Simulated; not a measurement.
H started in the widest void in bixbyite In2O3, 81 atoms, charge 0

Computed with an electronic-structure code, DFT, PBEsol, PAW, plane waves.

Command:

```sh
dft run in.yaml --threads 8 --pin off --max-ram 118750MiB --runs-dir r --events-out ev --progress --plain --backend cuda --devices 0, --max-vram 170GiB
```

The input less its lattice and atoms (starting moments on atoms near the defect: 1 μB in all):

```yaml
crystal:
  symmetry: { detect: false }
kpoints:
  mp_grid: { grid: [1, 1, 1], shift: [0.25, 0.25, 0.25] }
hamiltonian:
  xc: pbesol
magnetization:
  spin_polarized: true
scf:
  occupations: { method: fermi_dirac, width: 0.01 }
relax:
  f_tol: 0.03
  max_steps: 80
  escape_saddle: false
  adjacent_minimum: "off"
output:
  forces: true
  eigenvalues: true
  populations: true
```

Start:

```
In O H
1.0
    10.16144    0.00000    0.00000
     0.00000   10.16144    0.00000
     0.00000    0.00000   10.16144
In O H
32 48 1
Cartesian
  2.5395 2.5382 2.5533
  4.7133 10.1482 2.5403
  0.3746 0.0033 7.6167
  2.5361 4.7763 10.1381
  7.6236 0.3413 0.0211
  10.1504 2.5497 4.7346
  10.1063 7.5929 0.3487
  0.3659 5.0613 2.5534
  2.5147 0.3513 5.1023
  5.0723 2.5408 0.3219
  5.4503 5.0516 2.5216
  7.6363 5.4519 0.0110
  2.5502 9.8202 10.1447
  5.0843 2.5299 5.4576
  5.4682 10.1520 7.6452
  9.8043 0.0069 2.5208
  7.6216 2.5497 2.5318
  7.6429 4.7525 5.0611
  2.5228 5.4541 5.1006
  0.0480 7.5938 5.4346
  0.0325 2.5199 9.8199
  2.5209 7.5955 2.5485
  5.0801 7.6316 4.7445
  2.5359 2.5170 7.6131
  4.7181 5.0581 7.5974
  7.6226 7.6138 7.6217
  2.5523 7.6513 7.6118
  7.6499 7.6291 2.5517
  7.6090 2.5494 7.6389
  9.8273 5.0755 7.6001
  7.6147 9.8367 5.0972
  5.1026 7.5944 9.8303
  3.9733 1.5885 3.8935
  6.1934 3.5172 3.9009
  1.1209 1.5574 6.2731
  3.9080 3.9585 1.5508
  3.8685 6.1881 3.5099
  6.2936 1.1205 1.6151
  1.5785 3.8924 3.9695
  3.5405 3.8670 6.2382
  1.5698 6.3012 1.0867
  1.0908 3.5273 1.2168
  1.2046 1.1087 3.5167
  3.5175 1.1867 1.1241
  6.2133 6.6809 1.1750
  3.9608 8.6009 1.2128
  8.6217 8.9597 1.1450
  6.6388 3.9017 1.1038
  8.9753 1.1231 8.5671
  6.6632 1.1994 6.1877
  8.5900 1.1822 3.9832
  3.8651 1.1245 6.6401
  9.0635 3.5149 6.2571
  9.0478 1.6005 1.2043
  8.9544 3.9609 3.5391
  8.9827 6.2038 1.5640
  1.1035 8.5772 9.0158
  1.2153 6.1814 6.6720
  1.1979 3.9671 8.5507
  1.1129 6.6863 3.8705
  6.2812 9.0315 3.4940
  1.2090 9.0422 1.5429
  3.5098 8.9710 3.9632
  1.5867 8.9481 6.2060
  3.4932 6.2888 9.0397
  3.9838 3.5521 8.9660
  6.1921 1.5506 8.9508
  1.5430 1.2041 9.0730
  9.0404 6.6392 8.9489
  8.9605 9.0158 6.6791
  6.6611 8.9771 9.0407
  6.2122 8.5629 6.2649
  3.9424 6.5993 6.2839
  9.0559 8.5837 3.8791
  6.2586 6.2214 8.5659
  6.3039 4.0023 6.6551
  3.8799 9.0166 8.5728
  8.5939 6.2640 6.2364
  6.6612 6.2857 3.9514
  8.5974 3.9009 9.0468
  6.2040 6.2306 6.2894
```

Steps:

```csv
step,energy less the first (eV),largest force component (eV/Å)
start,0.000,0.947
1,-0.479,0.337
2,-0.598,0.042
3,-0.600,0.018
```

End:

```
In O H
1.0
    10.16144    0.00000    0.00000
     0.00000   10.16144    0.00000
     0.00000    0.00000   10.16144
In O H
32 48 1
Cartesian
  2.5443 2.5422 2.5441
  4.7402 10.1607 2.5463
  0.3451 0.0030 7.6215
  2.5460 4.7376 0.0015
  7.6220 0.3420 0.0046
  0.0021 2.5423 4.7391
  0.0065 7.6188 0.3441
  0.3475 5.0809 2.5429
  2.5435 0.3445 5.0831
  5.0828 2.5403 0.3473
  5.4301 5.0804 2.5347
  7.6310 5.4223 0.0073
  2.5419 9.8212 0.0070
  5.0826 2.5333 5.4293
  5.4250 0.0054 7.6298
  9.8228 0.0043 2.5416
  7.6232 2.5414 2.5455
  7.6188 4.7321 5.0861
  2.5354 5.4270 5.0825
  0.0087 7.6285 5.4242
  0.0074 2.5395 9.8231
  2.5471 7.6209 2.5445
  5.0880 7.6147 4.7352
  2.5442 2.5450 7.6225
  4.7371 5.0857 7.6187
  7.6164 7.6128 7.6154
  2.5311 7.6287 7.6334
  7.6315 7.6312 2.5294
  7.6338 2.5277 7.6309
  9.8231 5.0781 7.6252
  7.6266 9.8201 5.0809
  5.0813 7.6251 9.8230
  3.9652 1.5697 3.8861
  6.1981 3.5137 3.8913
  1.1203 1.5736 6.2817
  3.8863 3.9631 1.5720
  3.8929 6.1966 3.5163
  6.2823 1.1169 1.5761
  1.5717 3.8841 3.9661
  3.5176 3.8901 6.1987
  1.5771 6.2803 1.1195
  1.1224 3.5126 1.2023
  1.2024 1.1206 3.5143
  3.5149 1.2000 1.1222
  6.2034 6.6536 1.1962
  3.9655 8.5941 1.2037
  8.6014 8.9659 1.1138
  6.6543 3.8806 1.1209
  8.9686 1.1122 8.5995
  6.6557 1.1947 6.2021
  8.5958 1.2011 3.9650
  3.8829 1.1199 6.6546
  9.0443 3.5114 6.2824
  9.0470 1.5710 1.2016
  8.9655 3.9646 3.5151
  8.9738 6.1999 1.5670
  1.1150 8.5987 8.9695
  1.1980 6.2007 6.6562
  1.2036 3.9637 8.5958
  1.1227 6.6525 3.8826
  6.2838 9.0401 3.5135
  1.2029 9.0444 1.5743
  3.5171 8.9630 3.9688
  1.5675 8.9704 6.2024
  3.5149 6.2818 9.0435
  3.9678 3.5146 8.9653
  6.2022 1.5651 8.9724
  1.5735 1.2004 9.0466
  9.0446 6.6502 8.9601
  8.9609 9.0416 6.6536
  6.6533 8.9590 9.0440
  6.1918 8.6137 6.2797
  3.9255 6.6727 6.2785
  9.0513 8.5985 3.8820
  6.2811 6.1889 8.6155
  6.2800 3.9234 6.6743
  3.8826 9.0489 8.6004
  8.6173 6.2781 6.1897
  6.6766 6.2763 3.9239
  8.6008 3.8795 9.0503
  6.1926 6.1882 6.1890
```

The calculation finished and met its thresholds.

Time: 5 s of wall time on one NVIDIA GB200 with 8 processor threads, on a host shared with other runs; peak host memory 2 GiB.

Question: How much energy did the relaxation gain, and which atom moved most?

Answer: 0.60 eV in 3 steps, from a start with small random displacements (neighbours that lie too close to an added atom are first pushed off); atom 81 (H) moved 0.11 Å, the median atom 0.03 Å (drift of the whole cell removed).

The moment started at 1 μB and ended at 1.0 μB; no other spin state is shown. The one k point has no symmetry partners, which can distort the end along one axis.
